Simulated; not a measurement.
**Na3MgPCO7 with one atom moved — Na-23 NMR of the central transition**

Cell: a COD entry (perhaps calculated rather than measured), relaxed with PBE at fixed cell and then changed (atom 22 (O) moved by 0.05 Å).

```
CELL_PARAMETERS angstrom
5.15605 0.00000 0.00000
0.00000 6.61646 0.00000
-0.04746 0.00000 8.82650
ATOMIC_POSITIONS crystal
Na 0.74879 0.99430 0.26505
Na 0.25121 0.49430 0.73495
Na 0.25121 0.00570 0.73495
Na 0.74879 0.50570 0.26505
Na 0.76297 0.25000 0.91840
Na 0.23703 0.75000 0.08160
Mg 0.78218 0.75000 0.64656
Mg 0.21782 0.25000 0.35344
P 0.70736 0.25000 0.58515
P 0.29264 0.75000 0.41485
C 0.72995 0.75000 0.93685
C 0.27005 0.25000 0.06315
O 0.95735 0.75000 0.87474
O 0.04265 0.25000 0.12526
O 0.52670 0.75000 0.84924
O 0.47330 0.25000 0.15076
O 0.70627 0.75000 0.08218
O 0.29373 0.25000 0.91782
O 0.77930 0.43832 0.68195
O 0.22070 0.93832 0.31805
O 0.22070 0.56168 0.31805
O 0.77935 0.06168 0.68762
O 0.85033 0.25000 0.43166
O 0.14967 0.75000 0.56834
O 0.59090 0.75000 0.44615
O 0.40910 0.25000 0.55385
```

Sites (sets of like atoms) are named by element and the number of their first atom in this list.

Computed with an electronic-structure code: DFT, PBE, plane waves and PAW, scalar-relativistic, 420 eV cutoff, Γ-centred 4×3×3 k-points, Fermi–Dirac smearing 0.02 eV.

Na-23 has I = 3/2 and Q = 104.0 mb (Pyykkö 2018); at 7.05 T its Larmor frequency is ν₀ = 79.4 MHz. Only the quadrupole interaction is simulated: positions count from each site's isotropic chemical shift, and J coupling is left out, as are shift anisotropy and dipolar coupling, which fast spinning averages.

Problem. Give C_Q, η, the quadrupolar product P_Q = |C_Q|(1 + η²/3)^½, the second-order isotropic shift and the breadth of the pattern (fast magic-angle spinning) for each Na site.

Solution. 

```json
{"site": "Na1", "first shell": "7 O at 2.29–2.79 Å", "C_Q (MHz)": "-2.38", "η": "0.43", "P_Q (MHz)": "2.45", "δ_QIS (ppm)": "-23.8", "breadth (kHz)": "4.39"}
{"site": "Na2", "first shell": "7 O at 2.29–2.79 Å", "C_Q (MHz)": "-2.41", "η": "0.42", "P_Q (MHz)": "2.48", "δ_QIS (ppm)": "-24.3", "breadth (kHz)": "4.48"}
{"site": "Na3", "first shell": "7 O at 2.29–2.78 Å", "C_Q (MHz)": "-2.34", "η": "0.36", "P_Q (MHz)": "2.39", "δ_QIS (ppm)": "-22.6", "breadth (kHz)": "4.15"}
{"site": "Na4", "first shell": "7 O at 2.29–2.79 Å", "C_Q (MHz)": "-2.35", "η": "0.44", "P_Q (MHz)": "2.42", "δ_QIS (ppm)": "-23.3", "breadth (kHz)": "4.28"}
{"site": "Na5", "first shell": "6 O at 2.32–2.74 Å", "C_Q (MHz)": "4.33", "η": "0.81", "P_Q (MHz)": "4.79", "δ_QIS (ppm)": "-90.8", "breadth (kHz)": "16.3"}
{"site": "Na6", "first shell": "6 O at 2.32–2.74 Å", "C_Q (MHz)": "4.37", "η": "0.77", "P_Q (MHz)": "4.79", "δ_QIS (ppm)": "-90.8", "breadth (kHz)": "16.4"}
```

δ_QIS = −(ν_Q²/30ν₀²)[I(I+1) − 3/4](1 + η²/3) × 10⁶ ppm with ν_Q = 3|C_Q|/[2I(2I−1)]; it falls as 1/B₀² in ppm, and the breadth as 1/B₀ in kHz.

The broadest static pattern spans 54 kHz. The table holds for spinning faster than that; slower spinning leaves sidebands.

The atoms aren't relaxed after the move (largest force 1.0 eV/Å).

Cost: the run behind this (26 atoms in its input) took 2 min of wall time on one thread of Arm Neoverse V1, with a peak memory of 0.79 GiB. Launch command: `dft run input.yaml --threads 1 --pin off --max-ram 3072MiB --backend cpu --events-out ev --progress --plain --runs-dir out`. The host was shared, and the program was a development build.
